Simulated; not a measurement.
Is this Mg₅ZnS₆ stable against decomposition?

These are results of DFT PBE, scalar-relativistic, plane waves, PAW, not measurements. All cells share a 420 eV cutoff and Γ-centred k meshes spaced at most about 0.3 Å⁻¹ (2π included). No spin polarisation.

The zero of energy is the elements' standard structures at the same level; no fitted shifts are applied.

All energies are static (0 K, no zero-point motion). The reference form of S is held partly by dispersion forces, which this level lacks.

The competitors are the elements and 17 reference phases of this chemical system (from databases or known types, among them Mg15Zn, Mg2Zn, Mg2Zn11, Mg3Zn, Mg5Zn, MgS, MgS2, MgS3), relaxed at the same level; some compounds that the Crystallography Open Database lists (Mg21Zn25, Mg4Zn7) aren't among them, so the margin is a lower bound.

The candidate was reached from: Mg and Zn ordered on rock salt sites.

```
Mg Zn S
1.0
     3.68453    0.00000    0.00000
     0.00000    3.68453    0.00000
     0.00000    0.00000   15.62816
Mg Zn S
5 1 6
Cartesian
  1.8423 1.8423 2.5684
  0.0000 0.0000 5.1943
  1.8423 1.8423 7.8141
  0.0000 0.0000 10.4338
  1.8423 1.8423 13.0597
  0.0000 0.0000 0.0000
  0.0000 0.0000 2.5592
  1.8423 1.8423 5.1936
  0.0000 0.0000 7.8141
  1.8423 1.8423 10.4346
  0.0000 0.0000 13.0690
  1.8423 1.8423 0.0000
```

The lowest competing mixture at this composition:

```csv
phase,space group,source,share of atoms,ΔE_f (eV/atom)
MgS,Fm-3m (No. 225),textbook type,0.8333,-1.444
ZnS,F-43m (No. 216),COD,0.1667,-0.822
```

**Question.** What are the hull's energy here, the candidate's formation energy and its margin?

**Answer.** The hull lies at -1.340 eV/atom, the weighted sum of the last column. The candidate has -1.283 eV/atom, which is at least 57 meV/atom above it. The candidate matches no cell in the subsets of the Crystallography Open Database and the Materials Project at hand. Checks: imaginary modes on a 2×2×1 q mesh (to 71i cm⁻¹). So it is a saddle point, neither stable nor metastable.
